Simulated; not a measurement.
## Two states of MnCd7Ag4Au4

```
CELL_PARAMETERS angstrom
-3.27801 6.53883 3.30304
3.26654 -3.22447 6.50472
3.33203 3.29514 0.00259
ATOMIC_POSITIONS crystal
Ag 0.99405 0.00386 0.01435
Ag 0.00021 0.50199 0.47175
Ag 0.50703 0.75032 0.75304
Ag 0.50576 0.23728 0.25779
Cd 0.14481 0.16420 0.44004
Cd 0.09449 0.67661 0.96783
Cd 0.63292 0.95472 0.20661
Mn 0.61428 0.43386 0.71425
Cd 0.36520 0.53800 0.28215
Cd 0.35599 0.05677 0.82003
Cd 0.84138 0.31944 0.09292
Cd 0.86652 0.80684 0.58574
Au 0.30413 0.41226 0.86029
Au 0.25969 0.86284 0.41307
Au 0.76938 0.09360 0.59957
Au 0.75934 0.61695 0.13198
```

Method: PBE, with U_eff = 6.81 eV on Mn d (all-electron-ortho-atomic projectors); PAW, plane waves to 420 eV, 3×3×4 (shifted by 0, 0.5, 0 steps) mesh, fermi-dirac occupations (width 0.1 eV), atoms fixed.

State A: Mn8 up (collinear spin). State B: no moments (no spin polarisation).

Problem. Compare the two self-consistent states.

Solution. State A is lower by 238.9 meV an atom at zero smearing; in free energy at this smearing B lies +239.5 meV an atom from A.

| state | free energy (meV/atom) | largest moment in a small sphere (μB) | net moment (μB/cell) | gap on mesh (eV) | pressure (GPa) | largest force (eV/Å) |
| --- | --- | --- | --- | --- | --- | --- |
| A | 0.0 | 4.33 | 4.82 | metal | 16.6 | 5.78 |
| B | 239.5 | 0.00 | 0.00 | metal | 15.4 | 5.62 |

Origin: a cell with a point defect, so it need not be a known compound. Caveats: the k mesh is coarse if the cell is a metal; atoms or cell far from equilibrium.

Timing: of two timed runs behind this (inputs of 16 atoms), the shorter took 8.7 min of wall time and the longer 11 min, on 2 threads (processor not recorded). The program was a development build.
